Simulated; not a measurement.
Theory: DFT PBE, scalar-relativistic, plane waves, PAW. All cells share a 420 eV cutoff and Γ-centred k meshes spaced at most about 0.3 Å⁻¹ (about 0.25 or finer for metals, 2π included). Spin is collinear.

All energies are static (0 K, no zero-point motion).

**Question.** Which of these relaxed structures of MoBr5 is the lowest in energy?
A. (parallel moments up to 0.7 μB) Space group I4/mmm (No. 139), tetragonal, a = 10.783 Å, c = 5.260 Å. Around Mo lie 4 Br at 2.46 Å and 2 Br at 2.63 Å; around Br on a site of symmetry m2m lies 1 Mo at 2.46 Å; Br on a site of symmetry 4/mmm is surrounded by 2 Mo at 2.63 Å.
B. (parallel moments up to 0.7 μB) Space group C2/m (No. 12), monoclinic, a = 6.947 Å, b = 19.281 Å, c = 6.380 Å, β = 90.5°. Mo is surrounded by 4 Br at 2.42–2.46 Å and 2 Br at 2.68 Å; Br on a site of symmetry 1 is surrounded by 1 Mo at 2.42 Å; Br on a second site of symmetry 1 has 1 Mo at 2.46 Å; Br on a site of symmetry m is surrounded by 2 Mo at 2.68 Å.
C. (parallel moments up to 0.7 μB) Space group P6_3/mmc (No. 194), hexagonal, a = 8.305 Å, c = 8.977 Å. Mo has 5 Br at 2.40–2.48 Å; Br on a site of symmetry mm2 is surrounded by 1 Mo at 2.40 Å; around Br on a site of symmetry 3m lies 1 Mo at 2.48 Å.

**Answer.** B. The next of these, C, lies 18 meV/atom higher. Counting Br atoms around Mo (those within 1.25 times the shortest such distance or 1.15 times the sum of covalent radii, 1.27 where that leaves under three; a plus sign parts nearer from farther groups): B has Mo 4+2; C has Mo 5; A has Mo 6. All come from invented guesses.

The k mesh leaves some 4 meV/atom of noise in the energy of each metallic cell. No dispersion correction is applied, so the spacing and binding between layers, chains or molecules are poorly described (C2/m, P6_3/mmc, I4/mmm), and this can change margins and order among such cells. The magnetic state reached may not be the lowest. Cells relaxed within their symmetry can be saddle points. Some types were kept out of the candidates beforehand, so the set may lack a known form.
